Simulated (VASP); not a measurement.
Wanted: the native input for a VASP 6.6.1 run.

| Quantity | Value |
| --- | --- |
| Task | single point |
| Functional | PBEsol |
| Potentials or basis | VASP PAW PBE potentials, release 64 (Mg, O) |
| Cutoff | 520 eV |
| k mesh | 8 × 8 × 8 |
| Occupations | gaussian, width 0.01 eV |
| Spin | no spin polarisation |
| Dipole correction | no |
| Further INCAR settings | ALGO = Fast; EDIFF = 1e-06; NBANDS = 23 |

The structure of MgO2 lies in POSCAR:

```
MgO2
1.0
   -2.0263428946      2.0263428946      2.4151373114
    2.0263428946     -2.0263428946      2.4151373114
    2.0263428946      2.0263428946     -2.4151373114
Mg O
2 4
Direct
    0.2500000000      0.2500000000      0.0000000000
    0.7500000000      0.7500000000      0.0000000000
    0.6231067130      0.1231067130      0.7462134260
    0.3768932870      0.8768932870      0.2537865740
    0.1231067130      0.3768932870      0.5000000000
    0.8768932870      0.6231067130      0.5000000000
```

The cell was built by a generator and needn't be a form met in nature.

The cell isn't the ideal one: cell and atoms relaxed at 70 GPa.

One way to write it, as run:

INCAR

```
PREC = Accurate ; ENCUT = 520
EDIFF = 1E-6 ; ISMEAR = 0
SIGMA = 0.01 ; LREAL = False
LASPH = True ; NELM = 100
ALGO = Fast ; ISIF = 2
LWAVE = False ; LCHARG = False
GGA = PS ; NBANDS = 23
```

KPOINTS

```
regular mesh
0
Gamma
  8 8 8
```

Potentials or basis: VASP PAW PBE potentials, release 64 (Mg, O).

Command:

```sh
$ cat potpaw_PBE.64/Mg/POTCAR potpaw_PBE.64/O/POTCAR > POTCAR
$ mpirun -np 1 vasp_std > vasp.out
```

It gave:

* Pressure: 70.8 GPa
* Largest force: 0.267 eV/Å
* Band gap on the k mesh: 3.61 eV, indirect (least direct gap 4.59 eV)

Caveat: the pressure on the cell as given is tens of GPa; the PAW data sets were made with another functional, which shifts forces and pressure a little.

Wall time 36 s on 1 thread of AMD EPYC 9R45 (Zen 5), on a shared host, peak memory 0.15 GiB.
